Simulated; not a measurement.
# Ag2O: the cost of one run

Program: an electronic-structure code. Level of theory: reference: DFT, PBE, plane waves, PAW. These are calculated values, not measurements.

The COD entry's cell or inner coordinates are ideal or old and differ from later refinements, so a difference from it is no clean test against experiment.

1 further run of the same task is left out (it didn't finish).

## (1) Starting point

Symmetry: P-3m1, No. 164, trigonal system. Conventional cell: a = 3.181 Å, b = 3.181 Å, c = 4.871 Å, α = 90.00°, β = 90.00°, γ = 120.00°. Ag (site symmetry 3m) is surrounded by 3 O at 2.31 Å. Around O (site symmetry -3m) lie 6 Ag at 2.31 Å.

As a file:

```xyz
3
Lattice="3.1808 0.0000 0.0000 -1.5904 2.7546 0.0000 0.0000 0.0000 4.8708" Properties=species:S:1:pos:R:3 pbc="T T T"
Ag    0.0000    1.8364    1.4053
Ag    1.5904    0.9182    3.4654
O     0.0000    0.0000    0.0000
```

## (2) Reference

File input.yaml:

```yaml
crystal:
  lattice:
    - [3.1807556951, 0.0, 0.0]
    - [-1.5903778476, 2.7546152351, 0.0]
    - [0.0, 0.0, 4.8707550041]
  atoms:
    - { symbol: Ag, position: [0.3333333333, 0.6666666667, 0.288526005] }
    - { symbol: Ag, position: [0.6666666667, 0.3333333333, 0.711473995] }
    - { symbol: O, position: [0.0, 0.0, 0.0] }
kpoints:
  mp_grid: { grid: [6, 6, 4] }
hamiltonian:
  xc: pbe
scf:
  occupations: { method: fermi_dirac, width: 0.02 }
  n_extra_bands: 4
output:
  forces: true
  stress: true
  eigenvalues: true
  write_density: true
  write_potential: true
  elf: true
  volumetric_format: npy
```

Launch:

```bash
dft run input.yaml --threads 4 --pin off --max-ram 3686MiB --backend cpu --events-out ev --progress --plain --runs-dir out
```

What time and memory should one allow on 4 threads of Arm Neoverse N1, shared host?

About 1.2 s, with a peak of 0.32 GiB.
